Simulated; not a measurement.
**Calculated Au-197 nuclear quadrupole resonance for KSn2Au4**

Cell: a structure deposited in the COD whose atoms were relaxed with PBE, the cell held.

```cif
data_KSn2Au4
_symmetry_space_group_name_H-M 'I-4c2'
_symmetry_Int_Tables_number 120
_cell_length_a 8.8470
_cell_length_b 8.8470
_cell_length_c 8.1780
_cell_angle_alpha 90.000
_cell_angle_beta 90.000
_cell_angle_gamma 90.000
loop_
_atom_site_label
_atom_site_type_symbol
_atom_site_symmetry_multiplicity
_atom_site_Wyckoff_symbol
_atom_site_fract_x
_atom_site_fract_y
_atom_site_fract_z
K K 4 d 0.0000 0.5000 0.0000
Sn Sn 8 e 0.3554 0.3554 0.2500
Au Au 16 i 0.1446 0.1563 0.0838
```

One atom of each set is listed; the run and its k-mesh use a cell of 14 atoms with edges of 7.47, 7.47, 7.47 Å.

All values are calculated (DFT, r2SCAN, plane waves and PAW (field gradients read without the response of the frozen cores, which leaves them typically 4 to 6 % off), scalar-relativistic, 500 eV cutoff, Γ-centred 6×6×6 k-points, Fermi–Dirac smearing 0.05 eV), not measured.

Au-197: I = 3/2, Q = 547.0 mb (year-2017 value). Static lattice, zero field.

Q: Predict the zero-field Au-197 lines of each site.

A: For I = 3/2 there is one line, ν = (|C_Q|/2)(1 + η²/3)^½.

| site | atoms | V_zz (10²¹ V/m²) | C_Q (MHz) | η | line frequencies (MHz) |
| --- | --- | --- | --- | --- | --- |
| Au | 8 | -17.24 | -228 | 0.73 | 123.6 |

The run finds no gap above 0.1 eV (a metal, or nearly one), so the gradients can move by 10 % or more with the k-mesh. Spin–orbit coupling is left out, which by the program's warning shifts gradients at and beside heavy atoms such as Au by some per cent, and by up to a factor of two.

Time and hardware: the run behind this (14 atoms in its input) took 11 min (wall time) on one thread of AMD EPYC (Zen 3), with a peak memory of 2 GiB. Command: `dft run input.yaml --threads 1 --pin off --max-ram 3072MiB --backend cpu --events-out ev --progress --plain --runs-dir out`. The host was shared with other jobs. The program was a development build.
